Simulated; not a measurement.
# HfO2: the cell at several levels of theory

One table from this session's results is given with a row withheld; the runs are named, their logs left out.

Program: an electronic-structure code. PAW datasets, plane waves, zero pressure. Computed, not measured; no magnetism was allowed, and the structure may never have been made.

## The structure to begin with

The sheet's in-plane cell has a = 3.013 Å, b = 3.013 Å (γ = 120.0°), and its outermost atoms lie 2.94 Å apart along the normal. Hf has 6 O at 2.28 Å; O has 3 Hf at 2.28 Å.

Structure file:

```
Hf O
1.0
     3.01322    0.00000    0.00000
    -1.50661    2.60953    0.00000
     0.00000    0.00000   18.00000
Hf O
1 2
Direct
  0.33333 0.66667 0.50000
  0.66667 0.33333 0.58172
  0.66667 0.33333 0.41828
```
Two periodic directions, a and b.

Set-up of the first run:

Contents of input.yaml:

```yaml
crystal:
  lattice:
    - [3.01322486, 0.0, 0.0]
    - [-1.50661243, 2.6095292761, 0.0]
    - [0.0, 0.0, 18.0]
  atoms:
    - { symbol: Hf, position: [0.3333333333, 0.6666666667, 0.5] }
    - { symbol: O, position: [0.6666666667, 0.3333333333, 0.5817235089] }
    - { symbol: O, position: [0.6666666667, 0.3333333333, 0.4182764911] }
  periodic: [true, true, false]
kpoints:
  mp_grid: { grid: [12, 12, 1] }
hamiltonian:
  xc: pbe
scf:
  occupations: { method: fermi_dirac, width: 0.02 }
relax:
  f_tol: 0.005
  cell: {}
output:
  write_density: true
  write_potential: true
  elf: true
  volumetric_format: npy
```

Among the steps run: PBE: cell and atoms; Relaxing with r2SCAN; PBEsol: cell and atoms; Relaxation with LDA; Relaxing with HSE06.

One table of the session follows, with a row left open; its other results are not shown here.

| level | a (Å) | area (Å²/atom) |
| --- | --- | --- |
| PBE | 3.117 | 2.806 |
| r2SCAN | 3.096 | 2.767 |
| PBEsol | 3.084 | 2.745 |
| LDA | 3.058 | 2.700 |
| HSE06 | ? | ? |

Estimate the missing values for HSE06.

As computed: a (Å): 3.103; area (Å²/atom): 2.779. In the column «a (Å)» it lies between r2SCAN (3.096) and PBE (3.117).

What this shows: The first relaxation changed the area by +7.0 % from the start. The area runs from LDA (least) to PBE (most), a spread of 3.9 %, or 1.9 % in length if all axes shared it alike. The meshes differ: PBE 12×12×1, r2SCAN 12×12×1, PBEsol 12×12×1, LDA 12×12×1, HSE06 6×6×1.

To keep in mind: Warnings in the runs' records: band table not solved further, xc potential rough in thin density, slab cell height set.

Wall-clock times with 3 atoms in the input: LDA relaxation, 4.5 s; PBEsol relaxation, 4.7 s; r2SCAN relaxation, 7.5 s; PBE relaxation, 9 s; HSE06 relaxation, 44 s. They ran on one NVIDIA H100 GPU, with 2 threads of AMD EPYC 7R13 (Zen 3). Each time covers all that its run computed. The hosts were shared with other jobs. The program was a development build.
